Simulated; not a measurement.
PbI2 in the CdI2-type structure, relaxed with r2SCAN+rVV10. The symmetry is P-3m1 (No. 164, trigonal); a = 4.564 Å, c = 7.048 Å in the conventional setting, 42.38 Å³ an atom. Pb is surrounded by 6 I at 3.24 Å; I is surrounded by 3 Pb at 3.24 Å.

The axes x, y and z are those of this cell:
```
CELL_PARAMETERS angstrom
4.56408 0.00000 0.00000
-2.28204 3.95261 0.00000
0.00000 0.00000 7.04751
ATOMIC_POSITIONS crystal
Pb 0.00000 0.00000 0.00000
I 0.33333 0.66667 0.26671
I 0.66667 0.33333 0.73329
```

Unstrained: PBE gives a direct gap of 2.231 eV at A. r2SCAN gives a direct gap of 2.626 eV at A. HSE06 gives a direct gap of 2.934 eV at A. Meshes: PBE 6×6×4, r2SCAN 6×6×4, HSE06 6×6×4. Strains are changes of length per length, and xy shears are angles. After each strain the atoms were relaxed again with r2SCAN+rVV10 within the symmetry that the strain leaves, so tilts or polar shifts that break it weren't tested; points keep the names that they have in the unstrained zone. No spin polarisation and no zero-point or thermal motion.

(1) Estimate what isotropic +1.0 % on every length does to the gap.

(2) Estimate what isotropic +3.0 % on every length does to the gap.

(3) Apply uniaxial -1.0 % along x, other directions held. How far does the gap move, against the unstrained cell?

(4) Apply uniaxial +4.0 % along z, other directions held. How far does the gap move, against the unstrained cell?

(5) Estimate what xy shear, engineering strain (angle) -5.0 % does to the gap.

(6) Order the strained cells by their HSE06 gap, smallest first.
A. uniaxial +4.0 % along z, other directions held
B. isotropic +1.0 % on every length
C. xy shear, engineering strain (angle) -5.0 %
D. uniaxial -1.0 % along x, other directions held
E. isotropic +3.0 % on every length

Results:

(1) PBE: the gap goes from 2.231 to 2.280 eV (+0.049 eV). r2SCAN: the gap goes from 2.626 to 2.673 eV (+0.047 eV). HSE06: the gap goes from 2.934 to 2.995 eV (+0.061 eV).

(2) PBE: the gap goes from 2.231 to 2.283 eV (+0.052 eV); it turns from direct (A) to indirect (H → A). r2SCAN: the gap goes from 2.626 to 2.670 eV (+0.044 eV); it turns from direct (A) to indirect (H → A). HSE06: the gap goes from 2.934 to 3.007 eV (+0.073 eV); it turns from direct (A) to indirect (H → A).

(3) PBE: the gap goes from 2.231 to 2.220 eV (-0.011 eV). r2SCAN: the gap goes from 2.626 to 2.617 eV (-0.009 eV). HSE06: the gap goes from 2.934 to 2.918 eV (-0.016 eV).

(4) PBE: the gap goes from 2.231 to 2.361 eV (+0.130 eV). r2SCAN: the gap goes from 2.626 to 2.762 eV (+0.136 eV). HSE06: the gap goes from 2.934 to 3.072 eV (+0.138 eV).

(5) PBE: the gap goes from 2.231 to 2.193 eV (-0.038 eV). r2SCAN: the gap goes from 2.626 to 2.580 eV (-0.046 eV). HSE06: the gap goes from 2.934 to 2.893 eV (-0.041 eV).

(6) C (2.89 eV), D (2.92 eV), B (2.99 eV), E (3.01 eV), A (3.07 eV).

Spin-orbit coupling is left out; in compounds of Pb, Bi, Tl or Hg it can lower a gap by up to about 1 eV, split its edges or invert the bands.

Wall times with 3 atoms in the input: PBE single point (6 runs), 1.6 to 3.9 s each; r2SCAN single point (6 runs), 3.4 to 8.3 s each; HSE06 single point (6 runs), 1.7 to 4.8 min each. They ran on 4 threads of Arm Neoverse V2. Launch command: `dft run input.yaml --threads 4 --pin off --max-ram 4608MiB --backend cpu --events-out ev --progress --plain --runs-dir out`. Each time covers all that its run computed. The hosts were shared, and the program was a development build.
